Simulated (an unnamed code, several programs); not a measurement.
TlCaCl₃ (cubic perovskite), relaxed with r2SCAN in the unnamed code (plane waves, PAW): the symmetry is Pm-3m (No. 221, cubic); a = 5.335 Å in the conventional setting, 30.37 Å³ an atom. Tl is surrounded by 12 Cl at 3.77 Å; Ca is surrounded by 6 Cl at 2.67 Å; Cl is surrounded by 2 Ca at 2.67 Å and 4 Tl at 3.77 Å. The cell was then scaled with its shape and fractional coordinates held. (Calculated; spin-unpolarised; the phase may be known or hypothetical.)

```csv
V (Å³/atom),E (meV/atom)
28.549,11.34
29.460,2.72
30.371,0.00
32.193,8.67
```

(1) Pass a cubic E = c₀ + c₁u + c₂u² + c₃u³, with u = V − 30.143 Å³, through these points.

(2) Where is the minimum, and what bulk modulus follows?

(3) Predict the energy and the pressure at the withheld volume, 31.282 Å³.

## Answers

(1) c₀ = 0.18, c₁ = -1.481, c₂ = 3.149, c₃ = -0.1978 (meV and Å³).

(2) dE/du = 0 at u = +0.241, so V₀ = 30.38 Å³. B = V₀ d²E/dV² = 30.38 × (2c₂ + 6c₃u) = 30.38 × 6.013 = 183 meV/Å³, and 1 meV/Å³ is 0.16022 GPa: 29 GPa. A third-order Birch-Murnaghan fit to all five points gives 30.39 Å³ and 29 GPa.

(3) With u = +1.139: E ≈ 2.29 meV and P = −dE/dV ≈ -0.79 GPa. The run gives 2.23 meV and, from its stress, -0.78 GPa.

Timing: 5 of the runs behind this (r2SCAN single point; inputs of 5 atoms) needed 6.5 to 6.7 s of wall time each (median 6.6 s), on 2 threads of Arm Neoverse N1. Launch command: `dft run input.yaml --threads 2 --pin off --max-ram 3686MiB --backend cpu --events-out ev --progress --plain --runs-dir out`. The hosts were shared, so the times are rough. The unnamed code was a development build.
